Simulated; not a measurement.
# ZnPd₂, a known structure type with other elements, at an estimated volume

```yaml
crystal:
  lattice:
    - [0.00000, 3.47580, 3.47580]
    - [3.47580, 0.00000, 3.47580]
    - [3.47580, 3.47580, 0.00000]
  atoms:
    - { symbol: Zn, position: [0.00000, 0.00000, 0.00000] }
    - { symbol: Zn, position: [0.25000, 0.25000, 0.25000] }
    - { symbol: Pd, position: [0.62500, 0.62500, 0.62500] }
    - { symbol: Pd, position: [0.12500, 0.62500, 0.62500] }
    - { symbol: Pd, position: [0.62500, 0.62500, 0.12500] }
    - { symbol: Pd, position: [0.62500, 0.12500, 0.62500] }
```

Single point with PBE, no spin polarisation. Cutoff 420 eV, PAW datasets, 8×8×8 Γ-centred k mesh, fermi-dirac filling (width 0.1 eV).

Is there a gap?

It is a metal, with about 3.6 states/eV a cell as the mean within 0.25 eV of the Fermi level.

How is the charge shared?

Bader charges in e: Zn +0.57, Pd -0.29. In the mean Zn gives up most and Pd takes most.

Is the cell too large or too small?

The pressure is 33.1 GPa (compression positive), so with the atoms held at these fractions the cell would first expand.

What do density and ELF say about some of the short contacts?

Pd–Pd at 2.46 Å: least valence density 0.52 e/Å³ and ELF 0.22 there. Zn–Pd at 2.88 Å: least valence density 0.20 e/Å³ and ELF 0.21 there. Zn–Zn at 3.01 Å: least valence density 0.13 e/Å³ and ELF 0.20 there. Both are smooth PAW fields, read partly inside the augmentation spheres.

What is the formation energy?

0.23 eV an atom against the elements' usual phases (free molecules for gases, crystals otherwise, with no correction for O₂ or N₂), so at this geometry it isn't bound against them. Relaxing would lower it.

Origin: a known structure type with other elements, at an estimated volume, so it need not be a known compound. Caveats: atoms or cell far from equilibrium.

Run time: the run behind this (6 atoms in its input) needed 52 s of wall time on one thread (processor not recorded). The program was a development build.
